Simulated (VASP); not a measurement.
# Te2Pb (R3m) in VASP: settings compared

Aim: see how the results for Te2Pb move with the level of theory and the settings. Levels: PBE, r2SCAN, LDA. Tasks: single point.

All numbers are computed with VASP 6.6.1; they aren't measurements. Logs are shortened: lines on timing, memory, paths and dates and some standing lists are left out, and cuts for length are marked.

### 1 The structure

It takes space group R3m (No. 160, trigonal). The conventional cell has a = 4.336 Å, b = 4.336 Å, c = 18.305 Å, α = 90.00°, β = 90.00°, γ = 120.00°. Pb (site symmetry 3m) has 6 Te at 3.16 to 3.20 Å as nearest neighbours. Te (site symmetry 3m) has 3 Pb at 3.20 Å and 3 Te at 3.33 Å as nearest neighbours. Around Te (site symmetry 3m) lie 3 Pb at 3.16 Å and 3 Te at 3.33 Å.

The cell was built by a generator and needn't be a form met in nature.

### 2 Single point, PBE

Contents of INCAR:

```
PREC = Accurate ; ENCUT = 520
EDIFF = 1E-7 ; ISMEAR = -1
SIGMA = 0.02 ; LREAL = False
LASPH = True ; NELM = 100
ALGO = Fast ; ISIF = 2
LWAVE = False ; LCHARG = False
GGA = PE ; NBANDS = 20
```

Contents of KPOINTS:

```
Automatic mesh
0
Gamma
  6 6 6
```

Contents of POSCAR:

```
Te2Pb
1.0
    2.1681873077      1.2518035258      6.1015457562
   -2.1681873077      1.2518035258      6.1015457562
    0.0000000000     -2.5036070515      6.1015457562
Pb Te
1 2
Direct
   -0.0012524152     -0.0012524152     -0.0012524152
    0.4407994832      0.4407994832      0.4407994832
    0.2271195988      0.2271195988      0.2271195988
```

Potentials or basis: VASP PAW PBE potentials, release 64 (Pb_d, Te).

Command:

```bash
$ cat potpaw_PBE.64/Pb_d/POTCAR potpaw_PBE.64/Te/POTCAR > POTCAR
$ mpirun -np 1 vasp_std > vasp.out
```

OUTCAR:

```text
PREC = Accurate
   ENCUT = 520
   EDIFF = 1E-7
   ISMEAR = -1
   LREAL = False
   LASPH = True
   NELM = 100
   ISIF = 2
   GGA = PE

 ion  position               nearest neighbor table
   1  0.999  0.999  0.999-   3 3.16   3 3.16   3 3.16   2 3.20   2 3.20   2 3.20
   2  0.441  0.441  0.441-   1 3.20   1 3.20   1 3.20   3 3.33   3 3.33   3 3.33
   3  0.227  0.227  0.227-   1 3.16   1 3.16   1 3.16   2 3.33   2 3.33   2 3.33

  LATTYP: Found a trigonal (rhomboedric) cell.
 ALAT       =     6.5952186380
 COS(alpha) =     0.7838450445

  Lattice vectors:

 A1 = (   2.1681873077,   1.2518035258,   6.1015457562)
 A2 = (  -2.1681873077,   1.2518035258,   6.1015457562)
 A3 = (   0.0000000000,  -2.5036070515,   6.1015457562)

Analysis of symmetry for initial positions (statically):
=====================================================================
 Subroutine PRICEL returns:
 Original cell was already a primitive cell.

 Routine SETGRP: Setting up the symmetry group for a
 trigonal (rhombohedral) supercell.

 Subroutine GETGRP returns: Found  6 space group operations
 (whereof  6 operations were pure point group operations)
 out of a pool of 12 trial point group operations.

The static configuration has the point symmetry C_3v.

Analysis of symmetry for dynamics (positions and initial velocities):
=====================================================================
 Subroutine PRICEL returns:
 Original cell was already a primitive cell.

 Routine SETGRP: Setting up the symmetry group for a
 trigonal (rhombohedral) supercell.

 Subroutine GETGRP returns: Found  6 space group operations
 (whereof  6 operations were pure point group operations)
 out of a pool of 12 trial point group operations.

The dynamic configuration has the point symmetry C_3v.

 Subroutine INISYM returns: Found  6 space group operations
 (whereof  6 operations are pure point group operations),
 and found     1 'primitive' translations

----------------------------------------------------------------------------------------

                                     Primitive cell

  volume of cell :      99.3629

  direct lattice vectors                    reciprocal lattice vectors
     2.168187308  1.251803526  6.101545756     0.230607383  0.133141234  0.054630965
    -2.168187308  1.251803526  6.101545756    -0.230607383  0.133141234  0.054630965
     0.000000000 -2.503607051  6.101545756     0.000000000 -0.266282469  0.054630965

  length of vectors
[... 85 lines left out ...]
   LREAL  =      F    real-space projection
   EDIFFG = 0.1E-05   stopping-criterion for IOM
   NSW    =      0    number of steps for IOM
   IBRION =     -1    ionic relax: 0-MD 1-quasi-New 2-CG
   NFREE  =      0    steps in history (QN), initial steepest desc. (CG)
   ISIF   =      2    stress and relaxation
   ISYM   =      2    0-nonsym 1-usesym 2-fastsym
   POTIM  = 0.5000    time-step for ionic-motion
   TEBEG  =    0.0;   TEEND  =   0.0 temperature during run
   PSTRESS=    0.0 pullay stress
   NELECT =      26.0000    total number of electrons
   NUPDOWN=      -1.0000    fix difference up-down
   EMIN   =  10.00;   EMAX   =-10.00  energy-range for DOS
   EFERMI =   0.00;   METHOD = LEGACY
   ISMEAR =    -1;   SIGMA  =   0.02  broadening in eV -4-tet -1-fermi 0-gaus
   EFERMI_NEDOS =   21; number of points for ismear=-14 and -15
   IALGO  =     68    algorithm
   IMIX   =      4    mixing-type and parameters
     AMIX     =   0.40;   BMIX     =  1.00
     AMIX_MAG =   1.60;   BMIX_MAG =  1.00
  volume/ion in A,a.u.               =      33.12       223.51
  Fermi-wavevector in a.u.,A,eV,Ry     =   1.047107  1.978746 14.917890  1.096434
  Thomas-Fermi vector in A             =   2.181974
   LORBIT       =      0    0 simple, 1 ext, 2 COOP (PROOUT), +10 PAW based schemes
   GGA     = PE    functional components
   LHFCALC =     F    Hartree Fock is set to
   AEXX    =    0.0000 exact exchange contribution
   IVDW    =     0    specifies the selected vdW correction
   LEPSILON=     F    determine dielectric tensor
   LRPA    =     F    only Hartree local field effects (RPA)
 non-spin polarized calculation
 RMM-DIIS sequential band-by-band and
  energy-cutoff  :      520.00
  volume of cell :       99.36
 maximum number of plane-waves:      2688
 NGX is ok and might be reduce to    50
   NGX = 25   NGY = 25   NGZ = 25

 number of electron      26.0000001 magnetization

 Free energy of the ion-electron system (eV)
  ---------------------------------------------------
  ext. energy  EPLUGINS =         0.00000000
  ---------------------------------------------------
  free energy    TOTEN  =        -9.86628282 eV

  energy without entropy =       -9.86366796  energy(sigma->0) =       -9.86497539

 E-fermi :   5.9332     XC(G=0):  -9.3403

 val. band max:        5.8991765631   @ k =   0.3333   0.3333   0.3333
 cond. band min:       5.9521792652   @ k =  -0.1667   0.3333   0.1667
 fundamental gap:      0.0530027021
 Fermi energy:         5.9332436653

 k-point     1 :       0.0000    0.0000    0.0000
  band No.  band energies     occupation
      1     -10.8088      2.00000
      2     -10.8088      2.00000
      3     -10.7852      2.00000
      4     -10.7852      2.00000
      5     -10.7838      2.00000
      6      -6.7338      2.00000
[... 541 lines left out ...]
     19      12.8871      0.00000
     20      13.6441      0.00000

 [... further k-points ...]

------------------------ aborting loop because EDIFF is reached ----------------------------------------

  FORCE on cell =-STRESS in cart. coord.  units (eV):
  Direction    XX          YY          ZZ          XY          YZ          ZX
  --------------------------------------------------------------------------------------
  -------------------------------------------------------------------------------------
  Total        0.9957910      0.9957910      0.8897763      0.0000000      0.0000000      0.0000000
  in kB       16.0566399     16.0566399     14.3472064      0.0000000      0.0000000      0.0000000
  external PRESSURE =      15.4868287 kB  Pullay stress =       0.0000000 kB

 VOLUME and BASIS-vectors are now :
 -----------------------------------------------------------------------------
  energy-cutoff  :      520.00
  volume of cell :       99.36
      direct lattice vectors                 reciprocal lattice vectors
     2.168187308  1.251803526  6.101545756     0.230607383  0.133141234  0.054630965
    -2.168187308  1.251803526  6.101545756    -0.230607383  0.133141234  0.054630965
     0.000000000 -2.503607051  6.101545756     0.000000000 -0.266282469  0.054630965

 POSITION                                       TOTAL-FORCE (eV/Angst)
 -----------------------------------------------------------------------------------
      0.00000      0.00000     18.28171         0.000000      0.000000      0.031994
      0.00000      0.00000      8.06867         0.000000      0.000000      0.108443
      0.00000      0.00000      4.15734         0.000000     -0.000000     -0.140437
 -----------------------------------------------------------------------------------
    total drift:                                0.000000     -0.000000      0.000057

  FREE ENERGIE OF THE ION-ELECTRON SYSTEM (eV)
  ---------------------------------------------------
  free  energy   TOTEN  =        -9.8662828151 eV

  energy  without entropy=       -9.8636679570  energy(sigma->0) =       -9.86497539
```

stdout:

```text
POSCAR found type information on POSCAR PbTe
 POSCAR found :  2 types and       3 ions
 scaLAPACK will be used
 LDA part: xc-table for (Slater+PW92), standard interpolation
 POSCAR, INCAR and KPOINTS ok, starting setup
 FFT: planning ... GRIDC
 FFT: planning ... GRID_SOFT
 FFT: planning ... GRID
 WAVECAR not read
 entering main loop
```

It took 1.8 min on 1 thread of Intel Xeon Platinum 8488C (Sapphire Rapids), shared host; peak memory 0.36 GiB.

Results:

```
Free energy            : -9.8663 eV
Pressure               : 1.5 GPa
Largest force          : 0.140 eV/Å
Band gap on the k mesh : none (metal or under the smearing width)
```

Forces on the atoms (eV/Å):
```
Pb   0.000  0.000  0.032
Te   0.000  0.000  0.108
Te   0.000  0.000 -0.140
```

Levels at points of the mesh, in eV from the Fermi level:
| k point | band 10 | band 11 | band 12 | band 13 | band 14 | band 15 | band 16 | band 17 |
| --- | --- | --- | --- | --- | --- | --- | --- | --- |
| (0.00, 0.00, 0.00) | -1.21 | -1.21 | -0.64 | -0.64 | -0.62 | 2.96 | 2.96 | 4.18 |
| (0.50, 0.00, 0.00) | -2.80 | -2.21 | -2.13 | -1.56 | 0.37 | 1.60 | 4.01 | 4.50 |
| (0.50, 0.50, 0.00) | -2.90 | -2.65 | -1.88 | 0.17 | 0.65 | 2.59 | 2.66 | 3.56 |
| (0.50, 0.50, 0.50) | -1.65 | -1.65 | 0.13 | 0.13 | 0.84 | 2.57 | 2.57 | 2.65 |

Spin-orbit coupling is left out, which matters for the levels of Pb, Te.

### 3 Single point, r2SCAN

POSCAR is that of step 2.

Contents of INCAR.step1:

```
SYSTEM = Te2Pb
PREC = Accurate
ENCUT = 520
ISMEAR = -1
SIGMA = 0.02
LREAL = .False.
LASPH = .True.
NELM = 100
NBANDS = 20
GGA = PE
ALGO = Normal
EDIFF = 1E-4
LWAVE = .True.
LCHARG = .False.
```

Contents of INCAR.step2:

```
SYSTEM = Te2Pb
PREC = Accurate
ENCUT = 520
EDIFF = 1E-6
ISMEAR = -1
SIGMA = 0.02
LREAL = .False.
LASPH = .True.
NELM = 100
ALGO = Normal
ISIF = 2
LWAVE = .False.
LCHARG = .True.
METAGGA = R2SCAN
LMIXTAU = .True.
LELF = .True.
LVHAR = .True.
NBANDS = 20
ISTART = 1
```

Contents of KPOINTS:

```
regular mesh
0
Gamma
  6 6 6
  0 0 0
```

Potentials or basis: VASP PAW PBE potentials, release 64 (Pb_d, Te).

Command:

```bash
$ cat potpaw_PBE.64/Pb_d/POTCAR potpaw_PBE.64/Te/POTCAR > POTCAR
$ cp INCAR.step1 INCAR
$ mpirun -np 1 vasp_std > vasp.out
$ cp INCAR.step2 INCAR
$ mpirun -np 1 vasp_std > vasp.out
```

OUTCAR:

```text
SYSTEM = Te2Pb
   PREC = Accurate
   ENCUT = 520
   EDIFF = 1E-6
   ISMEAR = -1
   LREAL = .False.
   LASPH = .True.
   NELM = 100
   ISIF = 2
   METAGGA = R2SCAN
   ISTART = 1

 ion  position               nearest neighbor table
   1  0.999  0.999  0.999-   3 3.16   3 3.16   3 3.16   2 3.20   2 3.20   2 3.20
   2  0.441  0.441  0.441-   1 3.20   1 3.20   1 3.20   3 3.33   3 3.33   3 3.33
   3  0.227  0.227  0.227-   1 3.16   1 3.16   1 3.16   2 3.33   2 3.33   2 3.33

  LATTYP: Found a trigonal (rhomboedric) cell.
[... 748 lines left out ...]

  FORCE on cell =-STRESS in cart. coord.  units (eV):
  Direction    XX          YY          ZZ          XY          YZ          ZX
  --------------------------------------------------------------------------------------
  -------------------------------------------------------------------------------------
  Total        0.5946138      0.5946138      0.5278436     -0.0000000      0.0000000     -0.0000000
  in kB        9.5878554      9.5878554      8.5112194     -0.0000000      0.0000000     -0.0000000
  external PRESSURE =       9.2289767 kB  Pullay stress =       0.0000000 kB

 VOLUME and BASIS-vectors are now :
 -----------------------------------------------------------------------------
  energy-cutoff  :      520.00
  volume of cell :       99.36
      direct lattice vectors                 reciprocal lattice vectors
     2.168187308  1.251803526  6.101545756     0.230607383  0.133141234  0.054630965
    -2.168187308  1.251803526  6.101545756    -0.230607383  0.133141234  0.054630965
     0.000000000 -2.503607051  6.101545756     0.000000000 -0.266282469  0.054630965

 POSITION                                       TOTAL-FORCE (eV/Angst)
 -----------------------------------------------------------------------------------
      0.00000      0.00000     18.28171         0.000000      0.000000      0.000976
      0.00000      0.00000      8.06867         0.000000      0.000000      0.001450
      0.00000      0.00000      4.15734         0.000000     -0.000000     -0.002426
 -----------------------------------------------------------------------------------
    total drift:                                0.000000     -0.000000      0.000155

  FREE ENERGIE OF THE ION-ELECTRON SYSTEM (eV)
  ---------------------------------------------------
  free  energy   TOTEN  =      -107.1986544369 eV

  energy  without entropy=     -107.1956779542  energy(sigma->0) =     -107.19716620
```

It took 4.8 min on 1 thread of Intel Xeon Platinum 8488C (Sapphire Rapids), shared host; peak memory 0.4 GiB.

What came out:

```
Free energy            : -107.1987 eV
Pressure               : 0.9 GPa
Band gap on the k mesh : none (metal or under the smearing width)
```

Forces in eV/Å, atoms in the order of the input:
```
Pb   0.000  0.000  0.001
Te   0.000  0.000  0.001
Te   0.000  0.000 -0.002
```

Caveat: the PAW data sets were made with another functional, which shifts forces and pressure a little.

### 4 Single point, LDA

Contents of INCAR:

```
SYSTEM = Te2Pb
ALGO = Fast
EDIFF = 1E-6
ENCUT = 520
ISIF = 2
ISMEAR = -1
LASPH = .True.
LCHARG = .False.
LREAL = .False.
LWAVE = .False.
NBANDS = 20
NELM = 100
PREC = Accurate
SIGMA = 0.02
```

Contents of KPOINTS:

```
k-points
0
Gamma
  6 6 6
  0 0 0
```

POSCAR is that of step 3.

Potentials or basis: VASP PAW LDA potentials, release 64 (Pb_d, Te).

Command:

```bash
$ cat potpaw_LDA.64/Pb_d/POTCAR potpaw_LDA.64/Te/POTCAR > POTCAR
$ mpirun -np 1 vasp_std > vasp.out
```

OUTCAR:

```text
SYSTEM = Te2Pb
   EDIFF = 1E-6
   ENCUT = 520
   ISIF = 2
   ISMEAR = -1
   LASPH = .True.
   LREAL = .False.
   NELM = 100
   PREC = Accurate

 ion  position               nearest neighbor table
   1  0.999  0.999  0.999-   3 3.16   3 3.16   3 3.16   2 3.20   2 3.20   2 3.20
   2  0.441  0.441  0.441-   1 3.20   1 3.20   1 3.20   3 3.33   3 3.33   3 3.33
   3  0.227  0.227  0.227-   1 3.16   1 3.16   1 3.16   2 3.33   2 3.33   2 3.33

  LATTYP: Found a trigonal (rhomboedric) cell.
 ALAT       =     6.5952186380
 COS(alpha) =     0.7838450445

  Lattice vectors:

 A1 = (   2.1681873077,   1.2518035258,   6.1015457562)
[... 745 lines left out ...]
  Direction    XX          YY          ZZ          XY          YZ          ZX
  --------------------------------------------------------------------------------------
  -------------------------------------------------------------------------------------
  Total       -1.1543331     -1.1543331     -1.5399908      0.0000000     -0.0000000      0.0000000
  in kB      -18.6130548    -18.6130548    -24.8315950      0.0000000     -0.0000000      0.0000000
  external PRESSURE =     -20.6859015 kB  Pullay stress =       0.0000000 kB

 VOLUME and BASIS-vectors are now :
 -----------------------------------------------------------------------------
  energy-cutoff  :      520.00
  volume of cell :       99.36
      direct lattice vectors                 reciprocal lattice vectors
     2.168187308  1.251803526  6.101545756     0.230607383  0.133141234  0.054630965
    -2.168187308  1.251803526  6.101545756    -0.230607383  0.133141234  0.054630965
     0.000000000 -2.503607051  6.101545756     0.000000000 -0.266282469  0.054630965

 POSITION                                       TOTAL-FORCE (eV/Angst)
 -----------------------------------------------------------------------------------
      0.00000      0.00000     18.28171         0.000000      0.000000      0.021350
      0.00000      0.00000      8.06867         0.000000      0.000000      0.049494
      0.00000      0.00000      4.15734         0.000000     -0.000000     -0.070844
 -----------------------------------------------------------------------------------
    total drift:                                0.000000     -0.000000      0.000312

  FREE ENERGIE OF THE ION-ELECTRON SYSTEM (eV)
  ---------------------------------------------------
  free  energy   TOTEN  =       -11.8435931315 eV

  energy  without entropy=      -11.8406650279  energy(sigma->0) =      -11.84212908
```

OSZICAR:

```text
N       E                     dE             d eps       ncg     rms          rms(c)
DAV:   1     0.201921541140E+03    0.20192E+03   -0.11212E+04  1280   0.119E+03
DAV:   2     0.510082352365E+01   -0.19682E+03   -0.19051E+03  1372   0.301E+02
DAV:   3    -0.113256587345E+02   -0.16426E+02   -0.16095E+02  1740   0.935E+01
DAV:   4    -0.118661542176E+02   -0.54050E+00   -0.53917E+00  1584   0.185E+01
DAV:   5    -0.118835506290E+02   -0.17396E-01   -0.17395E-01  1812   0.311E+00    0.712E+00
RMM:   6    -0.118508703426E+02    0.32680E-01   -0.33228E-02  1501   0.162E+00    0.437E+00
RMM:   7    -0.118442681294E+02    0.66022E-02   -0.31584E-02  1505   0.108E+00    0.244E-01
RMM:   8    -0.118435223614E+02    0.74577E-03   -0.49230E-03  1737   0.912E-01    0.113E-01
RMM:   9    -0.118435812647E+02   -0.58903E-04   -0.12667E-03  1787   0.289E-01    0.820E-02
RMM:  10    -0.118435926016E+02   -0.11337E-04   -0.23086E-04  1951   0.133E-01    0.219E-02
RMM:  11    -0.118435928522E+02   -0.25059E-06   -0.61983E-05  1842   0.681E-02    0.250E-02
RMM:  12    -0.118435929771E+02   -0.12490E-06   -0.10191E-05  1727   0.260E-02    0.178E-02
RMM:  13    -0.118435931315E+02   -0.15438E-06   -0.22342E-06  1025   0.137E-02
   1 F= -.11843593E+02 E0= -.11842129E+02  d E =-.292810E-02
```

stdout:

```text
POSCAR found type information on POSCAR PbTe
 POSCAR found :  2 types and       3 ions
 scaLAPACK will be used
 LDA part: xc-table for (Slater(with rela. corr.)+CA(PZ))
 , standard interpolation
 POSCAR, INCAR and KPOINTS ok, starting setup
 FFT: planning ... GRIDC
 FFT: planning ... GRID_SOFT
 FFT: planning ... GRID
 WAVECAR not read
 entering main loop
```

It took 91 s on 1 thread of Intel Xeon Platinum 8488C (Sapphire Rapids), shared host; peak memory 0.29 GiB.

What came out:

```
Free energy            : -11.8436 eV
Pressure               : -2.1 GPa
Largest force          : 0.071 eV/Å
Band gap on the k mesh : none (metal or under the smearing width)
```

Forces on the atoms (eV/Å):
```
Pb   0.000  0.000  0.021
Te   0.000  0.000  0.049
Te   0.000  0.000 -0.071
```

Stress tensor (GPa, compression positive):
```
-1.86  0.00  0.00
 0.00 -1.86  0.00
 0.00  0.00 -2.48
```

Spin-orbit coupling is left out, which matters for the levels of Pb, Te.

### 5 Overview

```tsv
level	potentials or basis	gap on the mesh (eV)	pressure (GPa)	largest force (eV/Å)
PBE	VASP PAW PBE potentials, release 64 (Pb_d, Te)	none	1.5	0.14
r2SCAN	VASP PAW PBE potentials, release 64 (Pb_d, Te)	none	0.9	-
LDA	VASP PAW LDA potentials, release 64 (Pb_d, Te)	none	-2.1	0.07
```

Alike in all rows: task single point; no spin polarisation; cell as given; k mesh 6 × 6 × 6; cutoff (eV) 520; smearing fermi-dirac 0.02 eV.

Caveats: the PAW data sets were made with another functional, which shifts forces and pressure a little (some runs).

Total energies depend on the potentials used, so only differences within one code and one set of settings carry meaning.
